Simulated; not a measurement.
# 73Ge nuclear quadrupole resonance in Ti₆Ge₅ at a changed volume

Cell: a diffraction structure from the COD, relaxed with PBE at fixed cell and then changed (volume scaled by 1.02, ions relaxed).

Space group Ibam (No. 72); a = 8.0067, b = 17.0270, c = 5.2677 Å.

| site | Wyckoff | site symmetry | x | y | z |
| --- | --- | --- | --- | --- | --- |
| Ti1 | 8j | ..m | 0.1127 | 0.1415 | 0.0000 |
| Ti5 | 8j | ..m | 0.2420 | 0.4372 | 0.0000 |
| Ti9 | 8g | .2. | 0.5000 | 0.8084 | 0.2500 |
| Ge13 | 8j | ..m | 0.2995 | 0.2892 | 0.0000 |
| Ge17 | 8j | ..m | 0.4025 | 0.0682 | 0.0000 |
| Ge21 | 4a | 222 | 0.0000 | 0.0000 | 0.7500 |

One atom of each set is listed; the run and its k-mesh use a cell of 22 atoms with edges of 9.77, 9.77, 9.77 Å.

The numbers come from a DFT calculation (PBE, plane waves and PAW, scalar-relativistic, 420 eV cutoff, Γ-centred 8×8×8 k-points, Fermi–Dirac smearing 0.05 eV).

73Ge: I = 9/2, Q = -196.0 mb (year-2017 value). Static lattice, zero field.

**Question.** At which frequencies do the 73Ge NQR lines lie?

**Answer.** For I = 9/2 and η = 0 the lines are |C_Q|/24 times 1, 2, 3 and 4; η shifts the lowest up most. At large η the states mix, and weaker lines appear at sums of the main ones; lines under 5 % of the strongest are left out.

```json
{"site": "Ge13", "atoms": "4", "V_zz (10²¹ V/m²)": "-10.98", "C_Q (MHz)": "52.1", "η": "0.57", "line frequencies (MHz)": "4.13, 5.33, 6.07, 8.44"}
{"site": "Ge17", "atoms": "4", "V_zz (10²¹ V/m²)": "-11.02", "C_Q (MHz)": "52.2", "η": "0.13", "line frequencies (MHz)": "2.49, 4.27, 6.51, 8.69"}
{"site": "Ge21", "atoms": "2", "V_zz (10²¹ V/m²)": "-9.84", "C_Q (MHz)": "46.7", "η": "0.91", "line frequencies (MHz)": "4.54, 4.95, 6.67, 7.22, 9.50"}
```

At Ge17 V_zz points along its shortest bond, to Ti (within 11°).

With no gap above 0.1 eV, as in a metal, the gradients converge slowly in k; expect changes of a tenth or more on a denser mesh.

Timing: the run behind this (22 atoms in its input) took 3.5 min of wall time on 4 threads of Arm Neoverse V2, with a peak memory of 4.9 GiB. The command was `dft run input.yaml --threads 4 --pin off --max-ram 8192MiB --backend cpu --events-out ev --progress --plain --runs-dir out`. The host was shared with other jobs. The program was a development build.
